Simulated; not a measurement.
## Quadrupolar parameters in NaVAsO5

The cell is a Materials Project structure (computed, not necessarily an observed phase) whose atoms were relaxed with PBE, the cell held.

```yaml
crystal:
  lattice:
    - [6.80705, 0.00000, 0.00000]
    - [0.00000, 8.87978, 0.00000]
    - [-3.00440, 0.00000, 6.55907]
  atoms:
    - { symbol: Na, position: [0.24228, 0.57925, 0.23052] }
    - { symbol: Na, position: [0.75772, 0.07925, 0.26948] }
    - { symbol: Na, position: [0.75772, 0.42075, 0.76948] }
    - { symbol: Na, position: [0.24228, 0.92075, 0.73052] }
    - { symbol: V, position: [0.74488, 0.73933, 0.52353] }
    - { symbol: V, position: [0.25512, 0.23933, 0.97647] }
    - { symbol: V, position: [0.25512, 0.26067, 0.47647] }
    - { symbol: V, position: [0.74488, 0.76067, 0.02353] }
    - { symbol: As, position: [0.24945, 0.56485, 0.74789] }
    - { symbol: As, position: [0.75055, 0.06485, 0.75211] }
    - { symbol: As, position: [0.75055, 0.43515, 0.25211] }
    - { symbol: As, position: [0.24945, 0.93515, 0.24789] }
    - { symbol: O, position: [0.43388, 0.69220, 0.90270] }
    - { symbol: O, position: [0.56612, 0.19220, 0.59730] }
    - { symbol: O, position: [0.56612, 0.30780, 0.09730] }
    - { symbol: O, position: [0.43388, 0.80780, 0.40270] }
    - { symbol: O, position: [0.63714, 0.54331, 0.38004] }
    - { symbol: O, position: [0.36286, 0.04331, 0.11996] }
    - { symbol: O, position: [0.36286, 0.45669, 0.61996] }
    - { symbol: O, position: [0.63714, 0.95669, 0.88004] }
    - { symbol: O, position: [0.75292, 0.69007, 0.74811] }
    - { symbol: O, position: [0.24708, 0.19007, 0.75189] }
    - { symbol: O, position: [0.24708, 0.30993, 0.25189] }
    - { symbol: O, position: [0.75292, 0.80993, 0.24811] }
    - { symbol: O, position: [0.84509, 0.95566, 0.60891] }
    - { symbol: O, position: [0.15491, 0.45566, 0.89109] }
    - { symbol: O, position: [0.15491, 0.04434, 0.39109] }
    - { symbol: O, position: [0.84509, 0.54434, 0.10891] }
    - { symbol: O, position: [0.05120, 0.82161, 0.07987] }
    - { symbol: O, position: [0.94880, 0.32161, 0.42013] }
    - { symbol: O, position: [0.94880, 0.17839, 0.92013] }
    - { symbol: O, position: [0.05120, 0.67839, 0.57987] }
```

Sites (sets of like atoms) are named by element and the number of their first atom in this list.

The numbers come from a DFT calculation (r2SCAN, plane waves and PAW, scalar-relativistic, collinear spin, 500 eV cutoff, Γ-centred 6×4×5 k-points, Fermi–Dirac smearing 0.05 eV). Start moments as typed (μB): 0 0 0 0 -1 1 1 -1 0 0 0 0 0 0 0 0 0 0 0 0 0 0 0 0 0 0 0 0 0 0 0 0 by atom.

V_zz is the principal component of the electric field gradient with the largest magnitude, η = (V_xx − V_yy)/V_zz and C_Q = eQV_zz/h.

²³Na: I = 3/2, Q = 104.0 mb; 51V: I = 7/2, Q = -52.00 mb; ⁷⁵As: I = 3/2, Q = 311.0 mb; ¹⁷O: I = 5/2, Q = -25.58 mb. Quadrupole moments are those of Pyykkö's year-2017 table.

```
site  atoms (order as listed)                                                          first shell  V_zz (10²¹ V/m²)     η  C_Q (MHz)
  Na               1, 2, 3, 4                                                   7 O at 2.40–2.80 Å              1.12  0.30       2.83
   V               5, 6, 7, 8                                                   6 O at 1.66–2.11 Å              2.08  0.27      -2.61
  As            9, 10, 11, 12                                                   4 O at 1.71–1.72 Å             -1.46  0.32      -11.0
 O13           13, 14, 15, 16  1 As at 1.71 Å, 1 V at 2.02 Å, angle 146°; also 2 Na at 2.45–3.30 Å             14.21  0.18      -8.79
 O17           17, 18, 19, 20  1 As at 1.72 Å, 1 V at 2.00 Å, angle 128°; also 2 Na at 2.46–2.80 Å             13.57  0.24      -8.39
 O21           21, 22, 23, 24                              2 V at 1.66–2.11 Å; also 1 Na at 2.40 Å             -0.84  0.98      0.522
 O25           25, 26, 27, 28  1 As at 1.72 Å, 1 V at 2.05 Å, angle 123°; also 2 Na at 2.49–2.52 Å             13.70  0.29      -8.47
 O29           29, 30, 31, 32       1 As at 1.72 Å, 1 V at 2.02 Å, angle 138°; also 1 Na at 2.52 Å             14.18  0.23      -8.77
```

At O13, O17, O25 and O29 V_zz points along the shorter of its two bonds, to As (within 6°) in each case. At V V_zz points along its shortest bond, to O (within 12°).

At this cell the r2SCAN pressure is -7 GPa, so with r2SCAN the cell would shrink if it were relaxed. The entry's cell may itself be off. The largest force is 0.6 eV/Å, so the atoms aren't at the calculated equilibrium and relaxing them would move these values. The program didn't check the stability of this electronic state in full, so a lower one may lie near. The magnetic order is the one that the run reached from its start moments, not necessarily the measured one. Where η is near 1 the sign of V_zz means little.

A run of the calculation behind this (32 atoms in its input) took 9.1 min of wall time on 4 threads of Intel Xeon Platinum 8488C (Sapphire Rapids), with a peak memory of 6.4 GiB. Launch command: `dft run input.yaml --threads 4 --pin off --max-ram 10240MiB --backend cpu --events-out ev --progress --plain --runs-dir out`. The host was shared with other jobs. The program was a development build.
